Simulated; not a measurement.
All numbers below come from an electronic-structure code, DFT PBE, scalar-relativistic, plane waves, PAW. Settings: cutoff 420 eV, Γ-centred meshes spaced at most about 0.3 Å⁻¹, and about 0.25 Å⁻¹ or finer for metals (2π included), Gaussian smearing. No spin polarisation in the final relaxations.

All energies are static (0 K, no zero-point motion). All come from trial cells, and lower structures may exist.

Question: Which of these relaxed structures of In₃GaN₄ is the lowest in energy?
A.

```xyz
8
Lattice="3.2842 -4.5771 0.0000 3.2842 4.5771 0.0000 0.0000 0.0000 3.2930" Properties=species:S:1:pos:R:3 pbc="T T T"
In    0.0000    0.0000    0.0000
In    1.6421    2.2885    1.6465
In    1.6421   -2.2885    1.6465
Ga    3.2842    0.0000    0.0000
N     3.2842    2.0537    0.0000
N     1.6143    0.0000    1.6465
N     4.9541    0.0000    1.6465
N     3.2842   -2.0537    0.0000
```

B.

```xyz
8
Lattice="3.4707 0.0000 0.0000 0.0000 3.4707 0.0000 0.0000 0.0000 9.9047" Properties=species:S:1:pos:R:3 pbc="T T T"
In    0.0000    0.0000    0.0000
In    1.7353    1.7353    2.6099
In    1.7353    1.7353    7.2948
Ga    0.0000    0.0000    4.9523
N     1.7353    0.0000    1.3051
N     0.0000    1.7353    3.9219
N     1.7353    0.0000    5.9828
N     0.0000    1.7353    8.5996
```

C.

```xyz
8
Lattice="3.3343 -4.5006 0.0000 3.3343 4.5006 0.0000 0.0000 0.0000 3.3810" Properties=species:S:1:pos:R:3 pbc="T T T"
In    3.3343    0.0000    0.0991
In    1.6672   -2.2503    1.6298
In    1.6672    2.2503    1.6298
Ga    0.0000    0.0000    2.9327
N     3.3343   -2.5233    0.0237
N     4.8858    0.0000    1.9023
N     1.7829    0.0000    1.9023
N     3.3343    2.5233    0.0237
```

Answer: B. It has In and Ga ordered on zinc blende sites, space group P-4m2 (No. 115); the next, C, with In and Ga ordered on rock salt sites, space group Cmm2 (No. 35), lies 266 meV/atom higher. Counting N atoms around Ga and In (those within 1.25 times the shortest such distance or 1.15 times the sum of covalent radii), the lowest has In 4, Ga 4 and the next has In 6, Ga 4.

Cells relaxed within their symmetry can be saddle points. The Cmm2 cell of In3GaN4 came from shaking the Cmmm one. Some candidate types were left out of the draw beforehand, so a known form may be missing.

Cost: 3 of the runs behind this (PBE cell relaxation; inputs of 8 atoms) needed 43 s to 1.9 min of wall time each, on one thread of Intel Xeon 6975P-C (Granite Rapids). Launch command: `dft run input.yaml --threads 1 --pin off --max-ram 2560MiB --backend cpu --events-out ev --progress --plain --runs-dir out`. The hosts were shared with other jobs. The program was a development build.
